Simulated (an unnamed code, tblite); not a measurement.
## A script for ZrS2 (GFN1-xTB)

These are simulated results from tblite 0.8.0, not measurements. The cell was built from a prototype and was relaxed with r2SCAN in plane waves (unnamed code). It may be hypothetical. It is a single sheet, repeated along a and b, with vacuum along c. All runs are without spin polarisation.

The sheet's in-plane cell has a = 3.578 Å, b = 3.578 Å (γ = 120.0°), and its outermost atoms lie 3.13 Å apart along the normal. Zr has 6 S at 2.59 Å; S has 3 Zr at 2.59 Å.

tblite solves periodic systems at the zone centre alone, so the script builds a cluster of 3×3×1 conventional cells (27 atoms), which folds in a coarse mesh of k points.

Input script:

```python
import json
from ase import Atoms
from ase.build import make_supercell
from ase.units import Bohr, GPa, Hartree
from tblite.interface import Calculator

atoms = Atoms(['Zr', 'S', 'S'],
              cell=[[3.57777467, 0.0, 0.0], [-1.78888733, 3.09844375, 0.0], [0.0, 0.0, 30.93155]],
              scaled_positions=[[0.333333333, 0.666666667, 0.29096505], [0.666666667, 0.333333333, 0.341495867], [0.666666667, 0.333333333, 0.240434234]],
              pbc=True)
cluster = make_supercell(atoms, [[3, 0, 0], [0, 3, 0], [0, 0, 1]])
calc = Calculator('GFN1-xTB', cluster.numbers, cluster.positions / Bohr, lattice=cluster.cell[:] / Bohr, periodic=cluster.pbc)
calc.set('temperature', 0.02 / Hartree)
calc.set('max-iter', 150)
res = calc.singlepoint()
levels = res.get('orbital-energies') * Hartree
nv = round(res.get('orbital-occupations').sum() / 2)
cells = len(cluster) // len(atoms)
out = {'energy_per_cell': res.get('energy') * Hartree / cells, 'homo': levels[nv - 1], 'lumo': levels[nv],
       'stress': (-res.get('virial') * Hartree / cluster.get_volume() / GPa).tolist(), 'charges': res.get('charges')[:len(atoms)].tolist(), 'electrons': 2 * nv / cells}
json.dump(out, open('results.json', 'w'))
for key, value in out.items():
    print(key, value)
```

Command: `python run.py`.

The log:

```
------------------------------------------------------------
  cycle        total energy    energy error   density error
------------------------------------------------------------
      1     -76.81124554406  -7.6910155E+01   1.1031146E+00
      2     -77.27341914614  -4.6217360E-01   8.5930804E-01
      3     -79.46315013419  -2.1897310E+00   5.6350791E-01
      4     -79.88189036802  -4.1874023E-01   3.3028494E-01
      5     -80.47311703509  -5.9122667E-01   6.5652386E-02
      6     -80.48471073682  -1.1593702E-02   4.2115568E-02
      7     -80.49266311004  -7.9523732E-03   4.3754096E-03
      8     -80.49275031469  -8.7204654E-05   5.1843214E-04
      9     -80.49275109243  -7.7774193E-07   3.2863292E-04
     10     -80.49275132245  -2.3001873E-07   2.4518254E-04
     11     -80.49275157015  -2.4770074E-07   9.7891727E-05
     12     -80.49275161461  -4.4461359E-08   1.5482857E-05
------------------------------------------------------------

energy_per_cell -243.3688151498573
homo -11.07173266027514
lumo -9.96582596224678
stress [[0.05558314240115323, 2.3100929020202817e-05, -2.2472950820524076e-13], [2.3100929020111697e-05, 0.05560984536178279, 3.944861740420303e-14], [-2.246799378087487e-13, 3.9473658768506507e-14, -1.2899342814618242]]
charges [0.9278915100500227, -0.46394723559866935, -0.463947655744239]
electrons 16.0
```

The cycle table is in hartree for the whole cluster, and the lines after it are in eV (the energy for one cell). The printed stress is in GPa and positive in compression, and the pressure is its mean diagonal, here averaged over the vacuum too.

GFN1-xTB gives a gap of 1.11 eV. On the same cell, plane-wave PBE (unnamed code, 12×12×1 k points and the special points) gives a gap of 0.96 eV and r2SCAN a gap of 1.27 eV; on shared hosts these took about 13 and 34 core-seconds on the 3-atom cell. Semilocal gaps usually lie below measured ones. xTB was fitted to molecules, so gaps, charges and pressures of solids can be far off, and the gap also depends on the size of the cluster.

xTB was fitted mostly to molecules, and a small cluster samples few k points, so gaps, pressures and kinks along a curve can be far from a solid's.
